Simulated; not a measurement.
**Zn2Sb3O2: from a coarse screen to converged energies**

These are results of DFT PBE, scalar-relativistic, plane waves, PAW, not measurements. The screen uses 420 eV, coarse Γ-centred meshes (up to 0.6 Å⁻¹ on the start cell), Gaussian smearing of 0.2 eV, tolerances of 0.08 eV/Å and 0.8 GPa and 16 steps at most, with the symmetry of each start kept. No spin polarisation. Energies are free energies per atom, good to about 0.1 eV/atom between metallic cells, end volumes are rough, and groups of ends are read at 0.1 Å.

The best distinct ends for Zn2Sb3O2, in the order of the screen (coordination counts Sb or Zn atoms around O (for each partner element, those within 1.25 times its shortest distance or 1.15 times the sum of covalent radii, where it is the nearest in units of that sum or under 1.3; a plus sign parts groups by distance over the sum of covalent radii)):

```
cell    form                               sites  coordination  k mesh  V (Å³/atom)  ΔF (meV/atom)
   1    P4mm  Zn 1a, 1b; Sb 1b, 1b, 1b; O 1a, 1b           O 5   5×5×2         19.0              0
   2   P-3m1              Zn 2d; Sb 2d, 1a; O 2d         O 3+1   5×5×2         19.8             11
   3  I4/mmm              Zn 4e; Sb 4e, 2b; O 4d           O 4   6×6×6         22.5             87
```

Each was then relaxed again at the same cutoff on a converged mesh (about 0.25 Å⁻¹ or finer for metals, 0.3 Å⁻¹ for insulators) with narrower smearing and tight tolerances.

Task: Does the order hold, and how far do the energies move?

Result: The order holds; relative to cell 1, the largest shift is 22 meV/atom, for cell 2.

| cell | k mesh | smearing (eV) | V (Å³/atom) | ΔE (meV/atom) | shift from the screen (meV/atom) | gap on mesh (eV) |
| --- | --- | --- | --- | --- | --- | --- |
| 1 | 10×10×2 | 0.10 | 19.1 | 0 | 0 | 0.00 |
| 2 | 12×12×4 | 0.10 | 20.3 | 33 | 22 | 0.00 |
| 3 | 10×10×10 | 0.10 | 22.7 | 107 | 20 | 0.00 |

Energies count from cell 1; meshes are those of each computed cell. The screen's values are free energies at wide smearing, which favour metallic cells; the refined ones are extrapolated to zero smearing.

No dispersion correction is applied, so the spacing and binding between layers, chains or molecules are poorly described (P4mm, P-3m1), and this can change margins and order among such cells. Spin–orbit coupling, which can matter for Sb, is left out. In P4mm, P-3m1, I4/mmm an odd number of electrons in the primitive cell allows no gap without spin; a larger cell or a magnetic state could open one. Some types were kept out of the candidates beforehand, so the set may lack a known form.

Time and hardware: 6 of the runs behind this (PBE cell relaxation; inputs of 7 atoms) took 32 s to 6.3 min of wall time each (median 3.9 min), on one thread of Arm Neoverse V2. Launch command: `dft run input.yaml --threads 1 --pin off --max-ram 2560MiB --backend cpu --events-out ev --progress --plain --runs-dir out`. The hosts were shared, and the program was a development build.
